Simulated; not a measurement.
**Run, CoPbS**

Input file of the program:

```yaml
crystal:
  lattice:
    - [4.931857, 0.0, 0.0]
    - [0.0, 5.927539, 0.0]
    - [-0.012602, 0.0, 3.609196]
  atoms:
    - { symbol: Co, position: [0.24824, 0.0, 0.2448] }
    - { symbol: Co, position: [0.75176, 0.5, 0.7552] }
    - { symbol: Pb, position: [0.04766, 0.37149, 0.25547] }
    - { symbol: Pb, position: [0.95234, 0.87149, 0.74453] }
    - { symbol: S, position: [0.44104, 0.62236, 0.24239] }
    - { symbol: S, position: [0.55896, 0.12236, 0.75761] }
  symmetry: { tolerance: 0.0003 }
kpoints:
  mp_grid: { grid: [6, 5, 9], shift: [0, 0, 0] }
  band_path:
    path:
      - [0.0, 0.0, 0.0]
      - [0.0, -0.5, 0.0]
      - [0.5, -0.5, 0.0]
      - [0.5, 0.0, 0.0]
      - [0.0, 0.0, 0.0]
      - [0.5, 0.0, -0.5]
      - [0.5, -0.5, -0.5]
      - [0.0, -0.5, 0.0]
      - [0.0, -0.5, -0.5]
      - [0.0, 0.0, -0.5]
      - [0.0, 0.0, 0.0]
    npoints: 6
magnetization:
  spin_polarized: false
scf:
  occupations: { method: gaussian, width: 0.2502 }
  lower_state_search: "off"
  max_iter: 200
hamiltonian:
  pseudopotentials: { kind: paw }
  xc: pbe
basis:
  ecutwfc: 420
  fft_grid_basis: typed
output:
  forces: true
  stress: true
  eigenvalues: true
  bader: true
  populations: true
  elf: true
  write_potential: true
  volumetric_format: npy
  dos:
    e_range: [-12, 8]
    de: 0.05
    projected: { site_lists: { Co: [Co], Pb: [Pb], S: [S] } }
checkpoint:
  read: saved_state
```

The run starts from an earlier solution of this cell. 

Output (shortened):

```
SCF iter   1: F=—  Δρ=3.43e-3  dr2=8.11e-3
SCF iter   2: F=—  Δρ=1.58e-3  dr2=1.92e-3
SCF iter   3: F=—  Δρ=2.34e-4  dr2=1.04e-4
SCF iter   4: F=—  Δρ=9.19e-5  dr2=7.86e-6
SCF iter   5: F=—  Δρ=3.67e-5  dr2=1.05e-6
SCF iter   6: F=—  Δρ=1.97e-5  dr2=4.35e-7
SCF iter   7: F=-35867.7078 eV  Δρ=9.03e-6  dr2=6.17e-8
Free energy (F): -35867.7078 eV
Harris-Foulkes:  -35867.7078 eV  (|F-HF|=9.31e-9)
Internal energy: -35867.5270 eV  (E = F + TS)
E sigma→0 (E₀):  -35867.6174 eV
Entropy (-TS):   -0.1808 eV (-30.141 meV/atom)
Fermi energy:    12.4382 eV
--- Per-component energies (eV) ---
  E_band       = -620.7879
  E_kinetic    = 1716.3334
  E_local      = -10100.0111  (includes V_loc(G=0)·N_el)
  E_nonlocal   = 1681.4556
  E_hartree    = 4310.9507
  E_xc         = -954.1440
  E_vxc        = -851.6683  (∫ρ·V_xc dr)
  E_paw        = -25060.7991  (= ΣΔE_a)
  E_vpaw       = -1688.8172  (= ΣTr[D̂ρ^β])
  E_aug_tail   = 0.0003  (compensation charges beyond the density's cutoff)
  E_ewald      = -7461.3128
  E_smearing   = -0.1808  (= −TS)
--- Forces (eV/Å), atoms counted from 1 ---
  atom   1  Co     4.4702    -0.6977     0.0751
  atom   2  Co    -4.4702    -0.6977    -0.0751
  atom   3  Pb    -0.2308    -0.9522     0.0788
  atom   4  Pb     0.2308    -0.9522    -0.0788
  atom   5  S      2.4271     1.6499     0.0119
  atom   6  S     -2.4271     1.6499    -0.0119
--- Stress (GPa, compression-positive) ---
       16.5484       0.0000       0.1331
        0.0000      16.0633       0.0000
        0.1331       0.0000       5.5784
  P = ⅓ Tr σ = 12.7300 GPa (127.300 kbar)
--- Löwdin populations: 6 sites ---
  site symbol       q [e]
     0     Co     16.5867
     1     Co     16.5867
     2     Pb     13.8591
     3     Pb     13.8591
     4      S      6.3056
     5      S      6.3056
  spilling = 0.0067 (of n_electrons = 74.0000)
--- Bader charges: 6 sites ---
  site symbol  charge [e]  shift [e]
     0     Co      0.1539     0.0081
     1     Co      0.1539     0.0081
     2     Pb      0.5294     0.0037
     3     Pb      0.5294     0.0037
     4      S     -0.6833     0.0044
     5      S     -0.6833     0.0044
```

Origin: a known structure type with other elements, at an estimated volume, so it need not be a known compound. Caveats: no spin polarisation, so a magnetic state may lie lower; atoms or cell far from equilibrium; wide smearing.

Timing: the run behind this (6 atoms in its input) took 2 min on one thread (processor not recorded). The program was a development build.
